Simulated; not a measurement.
# XPS core lines in Cs2LiYCl6

Cell: a structure deposited in the COD, its atoms then relaxed with PBE in this cell; a hole's nearest image is 7.4 Å away.

```cif
data_Cs2LiYCl6
_symmetry_space_group_name_H-M 'Fm-3m'
_symmetry_Int_Tables_number 225
_cell_length_a 10.4857
_cell_length_b 10.4857
_cell_length_c 10.4857
_cell_angle_alpha 90.000
_cell_angle_beta 90.000
_cell_angle_gamma 90.000
loop_
_atom_site_label
_atom_site_type_symbol
_atom_site_symmetry_multiplicity
_atom_site_Wyckoff_symbol
_atom_site_fract_x
_atom_site_fract_y
_atom_site_fract_z
Cs1 Cs 8 c 0.2500 0.2500 0.2500
Li3 Li 4 b 0.5000 0.5000 0.5000
Y4 Y 4 a 0.0000 0.0000 0.0000
Cl5 Cl 24 e 0.2512 0.5000 0.5000
```

One atom of each set is listed; the run and its k-mesh use a cell of 10 atoms with edges of 7.41, 7.41, 7.41 Å.

Level of theory: DFT, PBE, plane waves and PAW, scalar-relativistic, 420 eV cutoff, Γ-centred 3×3×3 k-points, fixed occupations.

Each value is a total-energy difference between the cell with one core hole and the ground state (ΔSCF), counted from the top of the valence band. The valence electrons get no spin in the cell with the hole, so they can't polarise against the unpaired core electron; that puts absolute values high, by some tenths of an eV and in some cases by about 1 eV. The periodic images are corrected with the calculated ε∞ = 2.94.

(1) What binding energies does the calculation give for Cs 3d, Y 3d, Cl 2p?

The program doubts some values: the cell is too small to check the potential alignment. Absolute PBE values can be off by an eV or more, and the 3d and 4f lines of heavy atoms by several eV. Multiplets, satellites and widths aren't calculated.

Results:

(1) 

```csv
line,atom,first shell,E_B (eV),j = l + ½ / j = l − ½ (eV)
Cs 3d,1,12 Cl at 3.71 Å,722.5,716.9 / 730.8
Y 3d,4,6 Cl at 2.63 Å,155.1,154.3 / 156.3
Cl 2p,5,"1 Li at 2.61 Å, 1 Y at 2.63 Å, angle 180°",196.7,196.2 / 197.8
```

For p, d and f shells E_B is the weighted mean of the two lines, whose splitting comes from the free atom's Dirac orbitals.

A run of the calculation behind this (10 atoms in its input) took 26 s on one thread of Arm Neoverse V2. Command: `dft run input.yaml --threads 1 --pin off --max-ram 2560MiB --backend cpu --events-out ev --progress --plain --runs-dir out`. The host was shared, and the program was a development build.
